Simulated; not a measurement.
# Relaxing molybdenum (beta-Sn type)

Theory: DFT, RPBE, plane waves (420 eV) with PAW, scalar-relativistic. (PAW data from PBE, frozen cores regenerated.)

k-point mesh 13×13×9, Fermi-Dirac smearing 0.1 eV, no spin polarisation. Cell and atoms relax.

Starting structure:

```yaml
crystal:
  lattice:
    - [-2.46557, 2.46557, 1.34620]
    - [2.46557, -2.46557, 1.34620]
    - [2.46557, 2.46557, -1.34620]
  atoms:
    - { symbol: Mo, position: [0.00000, 0.00000, 0.00000] }
    - { symbol: Mo, position: [0.75000, 0.25000, 0.50000] }
```

Problem. The pressure at the start is 10.3 GPa. By how much does the volume change?

Solution. From 16.37 to 16.30 Å³ per atom, -0.4 %. The final cell has a = 2.666 Å, b = 5.451 Å, c = 8.974 Å.

The cell has left the beta-Sn structure type; it ends in Fddd.

Problem. How much energy does the relaxation gain?

Solution. 630.0 meV per atom.

Path of the relaxation (the plane waves are chosen anew near the end, which can shift the energy a little):

```
step  E − E(final) (meV/atom)  V (Å³/atom)  P (GPa)  max force (eV/Å)
   0                   630.00       16.367    10.32             0.004
   1                   620.67       18.016    -8.64             0.001
   2                   596.33       17.267    -1.28             0.002
   3                   593.40       17.128     0.26             0.003
   4                   551.71       16.624     6.15             0.000
   5                   449.81       16.616     5.02             0.004
   6                   312.41       16.535     3.77             0.002
   7                   181.87       16.312     3.61             0.006
   8                    52.48       16.399    -2.35             0.005
   9                    29.09       16.187    -0.07             0.000
  10                    27.50       16.192    -0.04             0.000
  11                    27.49       16.193    -0.02             0.000
  12                     4.66       16.193     1.95             0.000
  13                     0.35       16.274     0.49             0.001
  14                     0.04       16.303     0.00             0.000
  15                     0.04       16.303     0.00             0.000
  16                     0.00       16.303     0.00             0.000
```

The k-point mesh keeps fewer symmetry operations than the starting structure has, so the cell can leave it.

Run time: the RPBE relaxation behind this (2 atoms in its input) took 99 s on 2 threads (processor not recorded). The program was a development build.
